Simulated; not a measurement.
Cu Kα1 powder pattern (kinematic, no thermal factors).
2θ (°) (relative intensity): 13.20 (22), 35.09 (9), 37.30 (100), 37.64 (79), 39.73 (3), 40.33 (75), 44.55 (70), 52.14 (5), 54.03 (52), 54.51 (5), 54.72 (3), 56.09 (53), 59.46 (55), 66.68 (7), 67.91 (5), 68.10 (3), 74.15 (11), 78.97 (8), 79.52 (9), 80.90 (13), 86.07 (15), 87.17 (6), 87.97 (13)

The pattern is computed from a structure relaxed with DFT PBE, scalar-relativistic, plane waves, PAW. Collinear spin, ending at 3.1 μB a primitive cell. Its elements are Co, Ti.

Task: Give the structure.

Result: TiCo2.
Space group Pmm2 (No. 25). a = 2.409 Å, b = 2.555 Å, c = 6.704 Å, α = 90.00°, β = 90.00°, γ = 90.00°
| atom | site | symmetry | x | y | z |
| --- | --- | --- | --- | --- | --- |
| Ti | 1d | mm2 | 0.5000 | 0.5000 | 0.4609 |
| Co | 1d | mm2 | 0.5000 | 0.5000 | 0.1021 |
| Co | 1c | mm2 | 0.5000 | 0.0000 | 0.7954 |

A pattern alone doesn't exclude other cells with like lines; this is the one computed.

The cell was found from a structure generator's guess, not taken from experiment.

Cost: of two of the runs behind this (inputs of 3 atoms), the shorter took 82 s of wall time and the longer 6.9 min, on 4 threads of Arm Neoverse V1. Of these: PBE cell relaxation, 6.9 min. The hosts were shared, and the program was a development build.
